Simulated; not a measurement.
Method: DFT PBE, scalar-relativistic, plane waves, PAW. Settings: cutoff 420 eV, Γ-centred meshes spaced at most about 0.3 Å⁻¹ (2π included), Gaussian smearing. No spin polarisation.

Each guess is relaxed in cell and atoms at zero pressure, on a coarse mesh first where it starts far from rest and then on a converged one. The steps can't lower the symmetry of the start, but it can rise. Energies are static (0 K, no zero-point motion).

Two unrelaxed guesses for Al3InSb4:

A.

```
CELL_PARAMETERS angstrom
-2.88824 2.88824 5.77649
2.88824 -2.88824 5.77649
2.88824 2.88824 -5.77649
ATOMIC_POSITIONS crystal
Al 0.00000 0.00000 0.00000
Al 0.25000 0.75000 0.50000
Al 0.75000 0.25000 0.50000
In 0.50000 0.50000 0.00000
Sb 0.62500 0.62500 0.50000
Sb 0.12500 0.12500 0.50000
Sb 0.87500 0.37500 0.00000
Sb 0.37500 0.87500 0.00000
```

B.

```
CELL_PARAMETERS angstrom
4.08459 0.00000 0.00000
0.00000 4.08459 0.00000
0.00000 0.00000 11.55297
ATOMIC_POSITIONS crystal
Al 0.00000 0.00000 0.25000
Al 0.50000 0.50000 0.50000
Al 0.00000 0.00000 0.75000
In 0.50000 0.50000 0.00000
Sb 0.50000 0.00000 0.87500
Sb 0.00000 0.50000 0.12500
Sb 0.50000 0.00000 0.37500
Sb 0.00000 0.50000 0.62500
```

Question: Which guess leads to the lower structure, and by how much?

Answer: A ends lower, by 7 meV/atom. A: I-42m at 24.1 Å³/atom → I-42m at 31.6 Å³/atom; B: P-4m2 at 24.1 Å³/atom → P-4m2 at 31.6 Å³/atom. Counting Sb atoms around Al and In (those within 1.25 times the shortest such distance or 1.15 times the sum of covalent radii), the end of A and the end of B both have Al 4, In 4. End of A. Conventional cell: a = 6.322 Å, c = 12.634 Å. Al on a site of symmetry -42m has 4 Sb at 2.69 Å; In has 4 Sb at 2.85 Å; Sb is surrounded by 3 Al at 2.69–2.71 Å and 1 In at 2.85 Å; 1 more site not described. End of B. Conventional cell: a = 4.473 Å, c = 12.641 Å. Around Al on a site of symmetry 2mm lie 4 Sb at 2.70–2.71 Å; In has 4 Sb at 2.83 Å; Sb on its first site has 2 Al at 2.70 Å and 2 In at 2.83 Å; 2 more sites not described.

Shaken at random and relaxed again, the end of A came back. Shaken at random and relaxed again, the end of B came back. Spin–orbit coupling, which can matter for Sb, is left out.
